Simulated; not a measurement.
These are results of DFT PBE, scalar-relativistic, plane waves, PAW, and for the lanthanide a 4f-in-core norm-conserving potential, not measurements. All cells share a 690 eV cutoff and Γ-centred k meshes spaced about 0.3 Å⁻¹ or finer (0.25 for metals, 2π included). No spin polarisation.

All energies are static (0 K, no zero-point motion).

Two relaxed structures of Ho4S:

A.

```cif
data_structure
_symmetry_space_group_name_H-M 'Pm-3m'
_symmetry_Int_Tables_number 221
_cell_length_a 5.2481
_cell_length_b 5.2481
_cell_length_c 5.2481
_cell_angle_alpha 90.000
_cell_angle_beta 90.000
_cell_angle_gamma 90.000
_cell_volume 144.54
loop_
_atom_site_label
_atom_site_type_symbol
_atom_site_symmetry_multiplicity
_atom_site_Wyckoff_symbol
_atom_site_fract_x
_atom_site_fract_y
_atom_site_fract_z
_atom_site_occupancy
Ho1 Ho 3 c 0.50000 0.00000 0.50000 1
Ho2 Ho 1 a 0.00000 0.00000 0.00000 1
S1 S 1 b 0.50000 0.50000 0.50000 1
```

B.

```cif
data_structure
_symmetry_space_group_name_H-M 'R-3m:H'
_symmetry_Int_Tables_number 166
_cell_length_a 3.6367
_cell_length_b 3.6367
_cell_length_c 36.3450
_cell_angle_alpha 90.000
_cell_angle_beta 90.000
_cell_angle_gamma 120.000
_cell_volume 416.28
loop_
_atom_site_label
_atom_site_type_symbol
_atom_site_symmetry_multiplicity
_atom_site_Wyckoff_symbol
_atom_site_fract_x
_atom_site_fract_y
_atom_site_fract_z
_atom_site_occupancy
Ho1 Ho 6 c 0.66667 0.33333 0.95251 1
Ho2 Ho 6 c 0.33333 0.66667 0.87247 1
S1 S 3 a 0.00000 0.00000 0.00000 1
```

Question: Which would you expect to be lower, and how large is the difference?

Answer: B is lower, by 104 meV/atom. A has space group Pm-3m (No. 221), 28.9 Å³/atom and no gap on its mesh; B has space group R-3m (No. 166), 27.8 Å³/atom and no gap. Counting Ho atoms around S (those within 1.25 times the shortest such distance or 1.15 times the sum of covalent radii), A and B both have S 6. The denser one is the lower, and pressure would at first widen the difference. Both come from trial cells of a structure search, whose lowest cell (P-3m1, 27.8 Å³/atom) lies 16 meV/atom below the lower of the two.

Cells relaxed within their symmetry can be saddle points. Some candidate types were left out of the draw beforehand, so a known form may be missing.

The lanthanide is trivalent by construction, without f bands, f moments or other valences.

Timing: 3 of the runs behind this (PBE cell relaxation; inputs of 5 atoms) needed 20 s to 3.4 min of wall time each, on one thread of Intel Xeon 6975P-C (Granite Rapids). Launch command: `dft run input.yaml --threads 1 --pin off --max-ram 2816MiB --backend cpu --events-out ev --progress --plain --runs-dir out`. The hosts were shared with other jobs. The program was a development build.
